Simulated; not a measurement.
CsH (wurtzite) (it has left that coordination) at its r2SCAN geometry, run in a plane-wave code at 2 levels of theory. (Calculated; spin-unpolarised; the phase may be known or hypothetical.)

The LDA input:
```yaml
crystal:
  lattice:
    - [5.3394202416, 0.0, 0.0]
    - [-2.6697101208, 4.6240735707, 0.0]
    - [0.0, 0.0, 6.351604743]
  atoms:
    - { symbol: Cs, position: [0.3333333333, 0.6666666667, -0.0624994628] }
    - { symbol: Cs, position: [0.6666666667, 0.3333333333, 0.4375005372] }
    - { symbol: H, position: [0.3333333333, 0.6666666667, 0.4374994628] }
    - { symbol: H, position: [0.6666666667, 0.3333333333, 0.9374994628] }
kpoints:
  mp_grid: { grid: [6, 6, 4] }
  band_path:
    path:
      - [0.0, 0.0, 0.0]
      - [0.5, 0.0, 0.0]
      - [0.3333333333, 0.3333333333, 0.0]
      - [0.0, 0.0, 0.5]
      - [0.5, 0.0, 0.5]
      - [0.3333333333, 0.3333333333, 0.5]
      - [0.0, 0.3333333333, 0.25]
      - [0.5, 0.0, 0.45]
    npoints: 1
hamiltonian:
  xc: lda
scf:
  occupations: { method: fixed }
  n_extra_bands: 5
output:
  forces: true
  stress: true
  eigenvalues: true
```

Main results, then, where recorded, the levels near the gap in eV from the Fermi energy (columns number the bands from 0), one row a point of the path (Γ, M, K, A, L, H, (0, 1/3, 1/4), L–M (0.10)):
```
Crystal: 4 atoms, lattice volume = 156.820 Å³
Symmetry: 24 space group operations
Space group: P63/mmc (ITA 194)
```
```
Basis set: ecut = 420 eV, 3039 PW (Γ)
k-points: 21 of 144
SCF 1 converged in 6 iterations: F = -11041.582280 eV  dr2 = 1.37e-8
Free energy (F): -11041.582280 eV
Fermi energy:    1.777907 eV
--- Stress (GPa, compression-positive) ---
       -0.943211       0.000000       0.000000
        0.000000      -0.943211       0.000000
        0.000000       0.000000      -1.087043
  P = ⅓ Tr σ = -0.9912 GPa (-9.912 kbar)
```
```tsv
band_7	band_8	band_9	band_10	band_11	band_12
-7.708	-1.439	-0.817	3.912	4.256	4.256
-7.851	-0.625	-0.468	2.702	3.662	4.336
-7.882	-0.459	-0.459	2.940	3.363	4.991
-7.985	-0.655	-0.655	3.894	3.894	4.047
-7.804	-0.094	-0.094	2.687	2.687	4.599
-7.765	0.000	0.000	3.286	3.286	3.347
-7.783	-0.585	-0.352	2.655	3.248	4.468
-7.789	-0.124	-0.091	2.660	2.738	4.553
```

LDA gives an indirect gap of 2.65 eV, from H to k = (0, 1/3, 1/4); the least direct gap is 2.75 eV at L–M (0.10 of the way from L).

r2SCAN. Against the first input these blocks differ (the band path and keys that only write files left aside):
```yaml
hamiltonian:
  xc: r2scan
```

```
Basis set: ecut = 500 eV, 3971 PW (Γ)
k-points: 21 of 144
SCF 1 converged in 6 iterations: F = -11404.612665 eV  dr2 = 9.75e-8
Free energy (F): -11404.612665 eV
Fermi energy:    1.765578 eV
--- Stress (GPa, compression-positive) ---
        0.006461       0.000000       0.000000
        0.000000       0.006461       0.000000
        0.000000       0.000000       0.000038
  P = ⅓ Tr σ = 0.0043 GPa (0.043 kbar)
```
```tsv
band_7	band_8	band_9	band_10	band_11	band_12
-7.971	-1.244	-0.779	4.342	4.901	4.901
-8.114	-0.546	-0.442	3.233	4.266	5.030
-8.143	-0.419	-0.419	3.450	3.972	5.700
-8.241	-0.570	-0.570	4.495	4.495	4.693
-8.064	-0.077	-0.077	3.302	3.302	5.308
-8.028	0.000	0.000	3.823	3.823	4.141
-8.044	-0.492	-0.335	3.203	3.875	5.151
-8.050	-0.099	-0.079	3.268	3.355	5.269
```

The r2SCAN gap is indirect, 3.20 eV (H to k = (0, 1/3, 1/4)), below the direct gap of 3.35 eV at L–M (0.10 of the way from L). The mean stress is close to zero (0.00 GPa).

Totals of different functionals can't be compared.

Spin-orbit coupling is left out.

Cost: 5 timed runs behind this (inputs of 4 atoms) needed 2.3 to 29 s of wall time each (median 5.6 s), on 2 threads (processor not recorded). Among them: LDA single point, 2.3 s; r2SCAN single point, 5.6 s; r2SCAN relaxation, 17 s. The times give a sense of scale, and aren't a controlled comparison. The program was a development build.
